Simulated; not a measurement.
Theory: DFT PBE, scalar-relativistic, plane waves, PAW. Cutoff 420 eV, Γ-centred meshes of about 0.25 Å⁻¹ or finer for metals and 0.3 Å⁻¹ for insulators (2π included), Gaussian smearing. These runs have no spin polarisation.

All energies are static (0 K, no zero-point motion).

Compare these two cells of TiNiS2, each relaxed at this level.

A. Space group P-3m1 (No. 164), trigonal, a = 3.390 Å, c = 5.696 Å. Ti is surrounded by 6 S at 2.46 Å and 2 Ni at 2.85 Å; around Ni lie 6 S at 2.38 Å and 2 Ti at 2.85 Å; around S lie 3 Ni at 2.38 Å and 3 Ti at 2.46 Å.

B. Space group R3m (No. 160), trigonal, a = 3.734 Å, c = 20.662 Å. Ti is surrounded by 3 Ni at 2.42 Å, 3 S at 2.46 Å and 3 S at 2.81 Å; around Ni lie 4 S at 2.27–2.28 Å and 3 Ti at 2.42 Å; S on its first site is surrounded by 3 Ni at 2.27 Å and 3 Ti at 2.81 Å; S on its second site is surrounded by 1 Ni at 2.28 Å and 3 Ti at 2.46 Å.

Problem. Which form is favoured at zero pressure, and by what margin per atom?

Solution. A is lower, by 52 meV/atom. A has Ti and Ni ordered on nickel arsenide sites, space group P-3m1 (No. 164), 14.2 Å³/atom and no gap on its mesh; B has space group R3m (No. 160), 20.8 Å³/atom and a gap of 0.19 eV. Counting S atoms around Ni and Ti (those within 1.25 times the shortest such distance or 1.15 times the sum of covalent radii, 1.27 where that leaves under three; a plus sign parts nearer from farther groups), A has Ti 6, Ni 6 and B has Ti 3+3, Ni 4. Both come from trial cells of a structure search.

Weakly bound directions are ill-defined at this level, which has no dispersion term (R3m), and this can change margins and order among such cells. Kohn–Sham gaps at this level usually fall short of measured ones. The zero gap of P-3m1 may come from the functional, which often closes small gaps, or the cell may be a true semimetal. No Hubbard U is applied to the 3d shell of Ni. Trial moments fell under 0.15 μB along the way in P-3m1; another start might hold them. Small gaps are read on the mesh alone, and bands can cross between its points. With atoms moved at random, A came back. B had no clear such test and can be a saddle point.

Wall-clock times, where recorded: PBE cell relaxation (3 runs, 4 atoms), 33 s to 7.1 min each on one thread; PBE phonon run, 9.9 min on 3 threads. They ran on AMD EPYC 7R43 (Zen 3). Launch command of the longest: `dft run input.yaml --threads 3 --pin off --max-ram 7680MiB --backend cpu --events-out ev --progress --plain --runs-dir out`. The times give a sense of scale, and aren't a controlled comparison. The hosts were shared, so the times are rough. The program was a development build.
